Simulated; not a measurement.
This guess for Ta₃TiN₄ is about to be relaxed.

```yaml
crystal:
  lattice:
    - [6.28875, 0.00000, 0.00000]
    - [-3.14437, 5.44622, 0.00000]
    - [0.00000, 0.00000, 3.08551]
  atoms:
    - { symbol: Ti, position: [0.66667, 0.33333, 0.50000] }
    - { symbol: Ta, position: [0.16667, 0.33333, 0.50000] }
    - { symbol: Ta, position: [0.16667, 0.83333, 0.50000] }
    - { symbol: Ta, position: [0.66667, 0.83333, 0.50000] }
    - { symbol: N, position: [0.00000, 0.00000, 0.00000] }
    - { symbol: N, position: [0.00000, 0.50000, 0.00000] }
    - { symbol: N, position: [0.50000, 0.00000, 0.00000] }
    - { symbol: N, position: [0.50000, 0.50000, 0.00000] }
```

Level of theory: DFT PBE, scalar-relativistic, plane waves, PAW. Cutoff 420 eV, Gaussian smearing, Γ-centred meshes. Cell and atoms relax first on a coarse mesh and then on a finer one. In between, the cell is made exact in the group found at 0.06 Å. In metals the finer mesh still leaves noise of several meV/atom or more. The steps can't lower the symmetry of their start. Collinear spin, starting moments Ti 1.0 μB; they died out on the coarse mesh, so the last step has no spin.

A guess keeps its type if space group and coordination stay and the shape of the cell changes little (axis ratios within about 15 %, angles within 6°); the volume may change.

Question: Does this structure survive the relaxation?

Answer: It keeps its type. The symmetry stays P-6m2 (No. 187). The volume per atom shrinks by 19.3 %, from 13.2 to 10.7 Å³. The shortest distance goes from 2.38 Å (Ta–N and Ti–N) to 2.21 Å (Ta–N and Ti–N). The ratio c/a of the conventional cell changes by a factor of 0.99. Counting neighbours within 15 % of an atom's shortest distance, the start has N 6, Ta 6, Ti 6 and the end N 6, Ta 6, Ti 6.

Formation energies are uncorrected and refer to the elements' standard structures at the same level (N₂ as a molecule).

Question: At what energy does it end?

Answer: −1.18 eV/atom. Whether it is stable depends on the other phases of the system, which aren't compared here.

The last run used a 6×6×14 mesh (in the run's order of axes) for its 8-atom cell and Gaussian smearing of 0.10 eV. Spin–orbit coupling, which can matter for Ta, is left out. Symmetry constrained the relaxation, so the result can be a saddle point.

Wall-clock times with 8 atoms in the input, where recorded: PBE single point, 53 s; PBE cell relaxation (2 runs), 3.3 to 5.9 min each. They ran on one thread of Intel Xeon at 2.5 GHz (Skylake/Cascade Lake). Launch command: `dft run input.yaml --threads 1 --pin off --max-ram 2560MiB --backend cpu --events-out ev --progress --plain --runs-dir out`. This isn't a like-for-like benchmark. The hosts were shared, and the program was a development build.
